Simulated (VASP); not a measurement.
Ga3Sb: relaxation of cell and atoms with PBE

Crystal: Ga3Sb.

```
Ga Sb
1.0
    10.24900    0.00000    0.00000
     0.00000    1.81938    2.73065
     0.00000   -1.81938    2.73065
Ga Sb
3 1
Direct
  0.00000 0.18267 0.18267
  0.24845 0.79134 0.79134
  0.75155 0.79134 0.79134
  0.50000 0.23464 0.23464
```

The cell was built by a generator and needn't be a form met in nature.

- Program: VASP 6.6.1
- Task: relaxation of cell and atoms
- Functional: PBE
- Potentials or basis: VASP PAW PBE potentials, release 64 (Ga_d, Sb)
- Cutoff: 520 eV
- k mesh: 2 × 7 × 7
- Occupations: gaussian, width 0.15 eV
- Spin: no spin polarisation
- Further INCAR settings: PREC = Normal; ALGO = Fast; EDIFF = 0.0001; IBRION = 2; EDIFFG = -0.08; NSW = 24; ISIF = 3

* Relaxed volume: 22.00 Å³/atom
* Relaxed cell: a = 9.811 Å, b = 3.032 Å, c = 3.032 Å, α = 77.34°, β = 90.00°, γ = 90.00°
* Space group after relaxing (to 0.05 Å): Amm2 (No. 38)
* Energy gained by relaxing: 92.3 meV/atom
* Ionic steps: 18
* Pressure after relaxing: 0.2 GPa
* Largest force after relaxing: 0.070 eV/Å
* Band gap on the k mesh: none (metal or under the smearing width)

Forces in eV/Å, atoms in the order of the input:
```
Ga   0.000  0.000  0.042
Ga  -0.065  0.000 -0.026
Ga   0.065  0.000 -0.026
Sb   0.000  0.000  0.010
```

Stress tensor (GPa, compression positive):
```
0.04 0.00 0.00
0.00 0.34 0.00
0.00 0.00 0.30
```

Step by step:
```csv
step,energy change (eV),largest force (eV/Å),pressure (GPa),volume (Å³)
1,0.0000,0.2650,-3.50,101.84
2,-0.1751,0.3247,-1.60,93.84
3,-0.2086,0.3678,0.01,90.87
4,-0.2153,0.3925,0.33,89.74
5,-0.2183,0.4204,1.01,88.41
6,-0.2175,0.4847,0.20,89.08
7,-0.2182,0.4159,0.80,88.68
8,-0.2641,0.3657,-0.57,88.16
9,-0.3407,0.1440,1.14,86.35
10,-0.3661,0.0437,-0.62,89.54
11,-0.3667,0.1025,-0.16,89.11
12,-0.3665,0.0381,-1.25,89.33
13,-0.3667,0.1130,-0.21,89.18
14,-0.3666,0.0401,-1.41,89.25
15,-0.3504,0.0901,1.80,84.79
16,-0.3693,0.0938,0.25,87.95
17,-0.3693,0.0821,-0.38,88.10
18,-0.3694,0.0702,0.23,88.00
```

Final structure:
```cif
data_structure
_symmetry_space_group_name_H-M 'P 1'
_symmetry_Int_Tables_number 1
_cell_length_a 9.8108
_cell_length_b 3.0321
_cell_length_c 3.0321
_cell_angle_alpha 77.335
_cell_angle_beta 90.000
_cell_angle_gamma 90.000
_cell_volume 88.00
loop_
_atom_site_label
_atom_site_type_symbol
_atom_site_fract_x
_atom_site_fract_y
_atom_site_fract_z
_atom_site_occupancy
Ga1 Ga 0.00000 0.18294 0.18294 1
Ga2 Ga 0.23292 0.79005 0.79005 1
Ga3 Ga 0.76708 0.79005 0.79005 1
Sb1 Sb 0.50000 0.23695 0.23695 1
```

Levels at points of the mesh, in eV from the Fermi level:
| k point | band 20 | band 21 | band 22 | band 23 | band 24 | band 25 |
| --- | --- | --- | --- | --- | --- | --- |
| (0.00, 0.00, 0.00) | -4.01 | 2.77 | 3.73 | 4.05 | 5.16 | 6.30 |
| (0.50, 0.00, 0.00) | -1.11 | -0.70 | 4.08 | 5.17 | 5.98 | 6.80 |

It took 2.5 min on 1 thread of Intel(R) Xeon(R) 6975P-C (Granite Rapids), on a shared host, peak memory 0.21 GiB.

Caveat: the relaxation stopped at a loose force limit of 0.08 eV/Å, so its end isn't a converged minimum. The run has no spin-orbit coupling, so splittings on Sb are missing.
